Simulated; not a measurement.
**Equation of state of phosphorus, diamond**

Theory: DFT, RPBE, plane waves (420 eV) with PAW, scalar-relativistic. The PAW files were generated under PBE, with cores re-solved for the functional.

The cell is scaled uniformly from the relaxed one, with fractional coordinates and shape fixed. Energies are extrapolated to zero smearing, pressures are those at the given smearing. Magnetic state: spin not included.

| V (Å³/atom) | E − E₀ (meV/atom) | P (GPa) |
| --- | --- | --- |
| 18.715 | 45.9 | 6.45 |
| 19.566 | 19.2 | 3.90 |
| 20.417 | 4.8 | 1.83 |
| 21.267 | 0.2 | 0.09 |
| 22.118 | 3.9 | -1.42 |
| 22.969 | 15.0 | -2.75 |
| 23.819 | 32.8 | -3.92 |

Fit a third-order Birch-Murnaghan equation.

V₀ = 21.28 Å³/atom, B₀ = 40 GPa, B₀′ = 2.9.

Time and hardware: 7 timed runs behind this (RPBE equation of state; inputs of 2 atoms) took 0.44 to 0.9 s of wall time each (median 0.54 s), on 2 threads (processor not recorded). The program was a development build.
